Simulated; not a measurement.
Input and output of a single-point calculation on Sc3InN4 as one 8-atom ordering (Imm2) on the wurtzite lattice (it has left that coordination) (a plane-wave code, HSE06). Cell and atoms come from a relaxation with r2SCAN.

```yaml
crystal:
  lattice:
    - [5.5445388015, -1.8608495218, -0.7135297198]
    - [5.5445388015, 1.8608495218, -0.7135297198]
    - [-3.0248277665, 0.0, 5.7039033457]
  atoms:
    - { symbol: In, position: [1.031248865, 1.031248865, 0.3669317512] }
    - { symbol: Sc, position: [0.2815684375, 0.2815684375, 0.9480473967] }
    - { symbol: "N", position: [0.7728166988, 0.7728166988, 0.1057399124] }
    - { symbol: "N", position: [0.0312488235, 0.0312488235, 0.7033360524] }
    - { symbol: Sc, position: [0.5312507244, 0.5312507244, 0.8634006174] }
    - { symbol: Sc, position: [0.7809362536, 0.7809362536, 0.4474187562] }
    - { symbol: "N", position: [0.2896795221, 0.2896795221, 0.6226048983] }
    - { symbol: "N", position: [0.5312506751, 0.5312506751, 0.1925206154] }
kpoints:
  mp_grid: { grid: [4, 4, 4] }
  band_path:
    path:
      - [0.0, 0.0, 0.0]
      - [0.4999895741, 0.4999895741, 2.08518e-05]
      - [0.2915475997, 0.7084315485, 2.08518e-05]
      - [-0.2915580256, 0.2915580256, 0.0]
      - [0.3750670181, 0.3750670181, -0.7501340362]
      - [0.6249225558, 0.6249225558, -0.2498451116]
      - [-1.0e-10, 0.4999999999, -0.4999999998]
      - [0.2499947869, 0.7499947869, -0.4999895739]
      - [0.4999947869, 0.4999947869, -0.4999895739]
      - [0.338542, -0.338542, 0.0]
    npoints: 1
hamiltonian:
  xc: hse06
scf:
  occupations: { method: fixed }
  n_extra_bands: 6
output:
  forces: true
  stress: true
  eigenvalues: true
```

In the abridged output below, numbers in square brackets stand for lines, or ends of lines, that were taken out.
```
Warning: 2 symmetry operations that the atoms keep within the bar at which the run's group was sought (crystal.symmetry.tolerance 1.0e-5, or twice it) were not taken beside the 2 unitary ones that the detection took (of a slab, those that keep its plane). […]
scf.n_extra_bands = 6 over 33 filled bands (N_el = 66.0): the run solves 39 bands
Pseudopotential: In, paw, valence charge 13, recommended cutoff 420 eV (normal)
Pseudopotential: Sc, paw, valence charge 11, recommended cutoff 420 eV (normal)
Pseudopotential: N, paw, valence charge 5, recommended cutoff 420 eV (normal)
Functional definition: HSE06
Crystal: 8 atoms, lattice volume = 109.668 Å³
Basis set: ecut = 420 eV, 2175 PW (Γ)
Symmetry: 2 space group operations
Space group: Cm (ITA 8)
k-points: 24 of 64 (time reversal used)
[warm-up without exact exchange]
SCF 1 stopped early in 4 iterations: F = -13551.467703 eV  dr2 = 1.44e-4
[exact exchange on]
Exchange kernel: α = 0.2500, screened, ω = 0.2079 Å⁻¹, Wigner–Seitz truncation, v(0) = 1039.8632 eV·Å³, q-mesh 4×4×4
SCF 2 stopped early in 8 iterations: F = -13556.186346 eV  dr2 = 4.81e-6
hybrid outer 1: dexx = +6.780e-2 eV, tail = 1.07e-4 eV
SCF 3 converged in 7 iterations: F = -13556.186146 eV  dr2 = 2.06e-9
hybrid outer 2: dexx = +6.774e-6 eV, tail = 4.11e-8 eV, Δε = 4.75e-3 eV, ΔF = 8.81e-3 eV/Å
hybrid SCF converged: 2 outer / 15 inner (+4 warm-up)
Free energy (F): -13556.186147 eV
[1]
--- Forces (eV/Å), atoms counted from 1 ---
[2]
--- Stress (GPa, compression-positive) ---
       -1.257291       0.000000      -0.135885
        0.000000      -0.924020       0.000000
       -0.135885       0.000000      -1.082546
  P = ⅓ Tr σ = -1.0880 GPa (-10.880 kbar)
--- Band table (eV; the first three rows and the last of 24) ---
[3]
```

The rows of the band table are 0: (0, 0, 0) = Γ, 1: (0, 0, 1/4), 2: (0, 0, -1/2) = S, 23: (-1/2, -1/2, -1/2) = S.

Task: Give the withheld lines. They hold the forces, the Fermi energy and the band table.

Result:
```
[1]
Fermi energy:    9.663156 eV
[2]
  atom   1  In    -0.00251      0.00000      0.00495
  atom   2  Sc    -0.00187      0.00000    -0.00271
  atom   3  N     -0.00045      0.00000      0.00157
  atom   4  N       0.02324      0.00000    -0.04389
  atom   5  Sc      0.00577      0.00000    -0.01061
  atom   6  Sc      0.00303      0.00000    -0.00050
  atom   7  N     -0.00064      0.00000      0.00137
  atom   8  N     -0.02662      0.00000      0.04988
[3]
  k-point 0: bands = […, 7.2716, 7.4808, 7.8244, 7.9817, 8.3062, 9.6632, 12.4006, 13.9293, 14.1003, 14.2178, …]
  k-point 1: bands = […, 7.1970, 7.4676, 7.8004, 8.1511, 8.1736, 9.2486, 13.0560, 14.0460, 14.1381, 14.6319, …]
  k-point 2: bands = […, 7.3449, 7.4133, 7.5583, 7.9620, 8.4121, 8.9853, 13.5924, 13.9801, 14.4342, 14.8505, …]
  k-point 23: bands = […, 7.3449, 7.4134, 7.5584, 7.9617, 8.4121, 8.9852, 13.5922, 13.9801, 14.4340, 14.8505, …]
```
Only the leading digits can be foreseen; the rest is this run's record.

HSE06 gives an indirect gap of 2.65 eV, from Γ to X–F₀ (0.77 of the way from X); the least direct gap is 2.74 eV at Γ. The gap is the least over the mesh and the extra points. The mean pressure at these positions is -1.1 GPa, compression counted positive. (The program warns that its thresholds are loose for a hybrid's stress.) The largest force is 0.06 eV/Å.

Run as `dft run input.yaml --threads 4 --pin off --max-ram 6451MiB --backend cpu --events-out ev --progress --plain --runs-dir out`.

Task: What wall time did it need on 4 threads of Arm Neoverse V2, on a shared host, and how much host memory at the peak?

Result: About 2.1 min, with a peak of 2.6 GiB.

The calculation is spin-unpolarised, and the structure need not be a phase that has been made.

No spin-orbit coupling is included; it can move band edges with weight on the heavy atoms by tenths of an eV.

The meshes of the hybrids are coarse, so their gaps aren't converged to the digits shown.
